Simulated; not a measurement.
# Eigenvalues along a path: BiB (GaSe-type layer)

```
CELL_PARAMETERS angstrom
3.48847 0.00000 0.00000
-1.74423 3.02110 0.00000
0.00000 0.00000 20.11120
ATOMIC_POSITIONS crystal
B 0.33333 0.66667 0.53925
B 0.33333 0.66667 0.46075
Bi 0.66667 0.33333 0.60221
Bi 0.66667 0.33333 0.39779
```

The layer was relaxed from a prototype, whose stability wasn't tested.

All numbers are PBEsol results (scalar-relativistic) from the program, with a Γ-centred 12×12×1 k mesh, Fermi–Dirac smearing of 0.05 eV, no spin polarisation. Methods: LAPW: all electrons, basis error target 1 meV/atom.

This run: both vectors of the relaxed plane scaled by 0.97.

Spin–orbit coupling is left out, which matters for the heavy atoms.

Path points, in fractions of the reciprocal vectors: Γ (0.000, 0.000, 0.000), M (0.500, 0.000, 0.000), K (0.333, 0.333, 0.000). Levels in eV from the Fermi level; bands 35 to 61, counted from the lowest band of the run. The gap is zero.

```
# k(1/Å) point b35 b36 b37 b38 b39 b40 b41 b42 b43 b44 b45 b46 b47 b48 b49 b50 b51 b52 b53 b54 b55 b56 b57 b58 b59 b60 b61
0.000 Γ -22.33 -22.33 -22.33 -22.33 -22.23 -22.21 -22.16 -22.16 -22.15 -22.15 -13.35 -12.74 -7.11 -3.06 -0.76 0.56 0.56 3.13 3.13 3.84 3.97 4.65 5.31 5.40 5.40 5.51 6.67
0.260 - -22.34 -22.34 -22.31 -22.31 -22.21 -22.20 -22.17 -22.16 -22.16 -22.15 -13.11 -12.49 -6.96 -2.86 -1.01 -0.34 0.19 1.03 2.53 3.56 4.32 4.64 5.46 5.60 5.65 5.95 6.49
0.520 - -22.36 -22.36 -22.26 -22.25 -22.20 -22.19 -22.17 -22.16 -22.16 -22.15 -12.40 -11.78 -6.64 -2.91 -2.81 -1.24 -0.71 -0.54 1.49 2.65 4.34 4.99 5.30 5.73 5.75 6.58 7.13
0.780 - -22.38 -22.38 -22.23 -22.22 -22.21 -22.21 -22.16 -22.15 -22.12 -22.11 -11.31 -10.73 -6.92 -4.81 -4.16 -1.42 -1.13 -0.79 0.72 2.68 3.40 4.41 5.57 5.92 6.38 6.77 7.40
1.040 M -22.39 -22.39 -22.24 -22.23 -22.20 -22.20 -22.15 -22.14 -22.10 -22.09 -10.53 -10.02 -7.71 -6.00 -4.10 -1.98 -1.35 -0.20 0.44 2.79 3.18 3.71 5.48 5.55 6.87 8.12 8.18
1.190 - -22.38 -22.37 -22.24 -22.23 -22.21 -22.20 -22.15 -22.15 -22.11 -22.09 -10.47 -9.96 -7.68 -5.93 -4.07 -1.96 -1.77 -0.53 0.12 3.12 3.17 4.08 5.26 6.03 6.98 7.84 8.23
1.340 - -22.35 -22.35 -22.23 -22.23 -22.22 -22.22 -22.17 -22.16 -22.11 -22.09 -10.30 -9.81 -7.61 -5.75 -4.04 -2.60 -1.88 -1.71 0.22 2.63 3.63 4.78 5.33 6.56 7.30 7.37 8.47
1.490 - -22.32 -22.31 -22.24 -22.24 -22.22 -22.21 -22.18 -22.18 -22.11 -22.10 -10.07 -9.62 -7.56 -5.54 -4.20 -3.02 -2.75 -1.86 0.44 2.06 3.96 4.98 5.61 5.90 8.05 8.28 8.89
1.640 K -22.30 -22.30 -22.25 -22.25 -22.21 -22.20 -22.20 -22.19 -22.11 -22.10 -9.94 -9.52 -7.59 -5.47 -4.38 -3.16 -3.02 -1.90 0.57 1.84 4.09 5.09 5.19 6.03 8.38 8.69 9.30
1.940 - -22.33 -22.33 -22.24 -22.24 -22.22 -22.21 -22.18 -22.18 -22.11 -22.10 -10.73 -10.19 -7.05 -4.91 -3.77 -3.27 -2.10 -1.38 -0.11 2.52 4.42 4.55 5.98 6.25 7.14 7.30 8.21
2.241 - -22.34 -22.34 -22.26 -22.26 -22.21 -22.20 -22.17 -22.17 -22.14 -22.13 -12.09 -11.48 -6.56 -3.07 -3.05 -1.81 -1.16 -0.64 0.01 3.07 4.52 5.37 5.78 5.80 6.36 6.86 6.91
2.541 - -22.34 -22.34 -22.31 -22.30 -22.21 -22.19 -22.17 -22.17 -22.16 -22.16 -13.03 -12.41 -6.91 -2.80 -1.17 -0.42 -0.04 0.69 2.16 3.50 4.44 4.71 5.47 5.57 6.09 6.13 6.24
2.841 Γ -22.33 -22.33 -22.33 -22.33 -22.23 -22.21 -22.16 -22.16 -22.15 -22.15 -13.35 -12.74 -7.11 -3.06 -0.76 0.56 0.56 3.13 3.13 3.84 3.97 4.65 5.31 5.40 5.40 5.51 6.67
```

Cost: the run behind this (4 atoms in its input) needed 2.6 min on 2 threads of Arm Neoverse V2, with a peak memory of 1.7 GiB. The command was `dft run input.yaml --threads 2 --pin off --max-ram 5120MiB --backend cpu --events-out ev --progress --plain --runs-dir out`. The host was shared, so the time is rough. The program was a development build.
